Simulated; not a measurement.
Input

```yaml
crystal:
  lattice:
    - [3.122799976, 0.0, 0.0]
    - [0.0, 3.122799976, 0.0]
    - [0.0, 0.0, 3.122799976]
  atoms:
    - { symbol: Sb, position: [0.0, 0.0, 0.0] }
hamiltonian:
  xc: revpbe
  pseudopotentials:
    kind: paw
    paw:
      Sb: "pseudopotentials/Sb.paw"
basis:
  ecutwfc: 420
  fft_grid_basis: typed
kpoints:
  mp_grid: { grid: [17, 17, 17], shift: [0, 0, 0] }
magnetization:
  spin_polarized: false
scf:
  occupations: { method: fermi_dirac, width: 0.1 }
output:
  write_density: true
  write_potential: true
  elf: true
  volumetric_format: npy
```

Output

```
Engine: dft, x86_64-unknown-linux-gnu
Pseudopotentials: kind: paw
Pseudopotential: Sb, paw, valence charge 15, recommended cutoff 420 eV (normal) 
Functional definition: revPBE
  parameter kappa = 1.245
  parameter beta = 0.06672455060314922
  exchange = pbe_x(kappa = kappa, mu = beta*pi^2/3)
  correlation = pbe_c(beta = beta)
Crystal: 1 atoms, lattice volume = 30.453 Å³
Basis set: ecut = 420 eV, 619 PW (Γ)
Bands: 12, of which v1, the nominal top of the filled ones, is band 8 counted from 1 (7 counted from 0)
Symmetry: 48 space group operations
Space group: Pm-3m (ITA 221), of the structure as read, at distance tolerance 3.1e-5 Å
k-points: 165 of 4913
Non-local potential: Sb, projectors of the file, l = 0: 2, l = 1: 2, l = 2: 2, l = 3: 2
PAW form: soft (Blöchl's): semilocal exchange-correlation on the pseudo side does not see the compensation charge
PAW frozen core: Sb, regenerated for the run's functional, and the local potential with it (the file was generated under x = pbe(κ = 0.804, μ = 0.2195149727645171), c = pbe(β = 0.06672455060314922))
PAW one-centre angular grid: Sb, 590 points (default); XC on 64 Gauss nodes
Initial density: superposition of atomic densities (neutral atoms: chi_scale 0, normalization atom), corrected by the library's trained network
Initial wavefunctions: pseudopotential atomic-orbital guess
Functional: x = revpbe(κ = 1.245, μ = 0.2195149727645171), c = pbe(β = 0.06672455060314922)
SCF iter   1: F=—  HF=-6490.628435 eV  |F-HF|=—  |Δ(HF+E_count)|=         —  Δρ=1.91e-3  dr2=4.04e-4  ethr=1.77e-3  ⟨swp⟩=5.1  Hψ=11645  notcnv=0
SCF iter   2: F=—  HF=-6490.627586 eV  |F-HF|=—  |Δ(HF+E_count)|=   8.49e-4  Δρ=9.02e-4  dr2=9.85e-5  ethr=2.69e-6  ⟨swp⟩=2.1  Hψ=4410  notcnv=0
SCF iter   3: F=—  HF=-6490.627634 eV  |F-HF|=—  |Δ(HF+E_count)|=   4.81e-5  Δρ=2.30e-4  dr2=8.07e-6  ethr=6.57e-7  ⟨swp⟩=2.0  Hψ=2254  notcnv=0
SCF iter   4: F=—  HF=-6490.627637 eV  |F-HF|=—  |Δ(HF+E_count)|=   2.44e-6  Δρ=2.39e-5  dr2=2.19e-7  ethr=5.38e-8  ⟨swp⟩=2.0  Hψ=3102  notcnv=0
iter 5 did not close the SCF: its close was put off for the readings that it lacked (scf_convergence_deferred on its scf_iter line)
SCF iter   5: F=-6490.627637 eV  HF=-6490.627637 eV  |F-HF|=1.44e-8  |Δ(HF+E_count)|=   5.79e-7  Δρ=8.80e-6  dr2=1.46e-8  ethr=1.46e-9  ⟨swp⟩=2.0  Hψ=3093  notcnv=0
SCF iter   6: F=-6490.627637 eV  HF=-6490.627637 eV  |F-HF|=2.46e-11  |Δ(HF+E_count)|=   5.40e-9  Δρ=5.09e-7  dr2=4.93e-11  ethr=9.74e-11  ⟨swp⟩=2.2  Hψ=7353  notcnv=0
SCF 1 converged in 6 iterations: F = -6490.627637 eV  dr2 = 4.93e-11
SCF converged after 6 iterations
Free energy (F): -6490.627637 eV
Harris-Foulkes:  -6490.627637 eV  (|F-HF|=2.46e-11)
Internal energy: -6490.608931 eV  (E = F + TS)
E sigma→0 (E₀):  -6490.618284 eV
Entropy (-TS):   -0.018707 eV (-18.707 meV/atom)
Fermi energy:    9.733119 eV
--- Per-component energies (eV) ---
  E_band       = -170.326552
  E_kinetic    = 205.991718
  E_local      = -1585.054212  (includes V_loc(G=0)·N_el)
  E_nonlocal   = 361.667953
  E_hartree    = 718.355844
  E_xc         = -138.221993
  E_vxc        = -95.657765  (∫ρ·V_xc dr)
  E_paw        = -4581.486330  (= ΣΔE_a)
  E_vpaw       = -493.986205  (= ΣTr[D̂ρ^β])
  E_aug_tail   = -0.000001  (compensation charges beyond the density's cutoff)
  E_ewald      = -1471.854999
  E_core_change = -0.006912  (= ΣΔE_core)
  E_smearing   = -0.018707  (= −TS)
  E_closure    = -0.000000  (closes the sum)
  Σ components = -6490.627637   (vs F -6490.627637, Δ=0.00e0)
--- Band table (eV; the first three rows and the last of 165) ---
  k-point 0: bands = ["-19.4663", "-19.4663", "-19.3051", "-19.3051", "-19.3051", "-2.4821", "12.9644", "12.9644", "12.9644", "16.7944", "16.7944", "17.9300"]
  k-point 1: bands = ["-19.4661", "-19.4613", "-19.3065", "-19.3065", "-19.3050", "-2.4329", "12.2989", "13.0128", "13.0128", "16.8362", "17.2351", "18.2855"]
  k-point 2: bands = ["-19.4654", "-19.4472", "-19.3105", "-19.3105", "-19.3047", "-2.2862", "10.9738", "13.1555", "13.1555", "16.9612", "17.6191", "19.6153"]
  k-point 164: bands = ["-19.3909", "-19.3909", "-19.3909", "-19.2358", "-19.2358", "4.9383", "8.1654", "8.1654", "8.2723", "14.5928", "14.7167", "14.7167"]
```

Cost: the run behind this took 1 s of wall time on 2 threads (processor not recorded). The program was a development build.
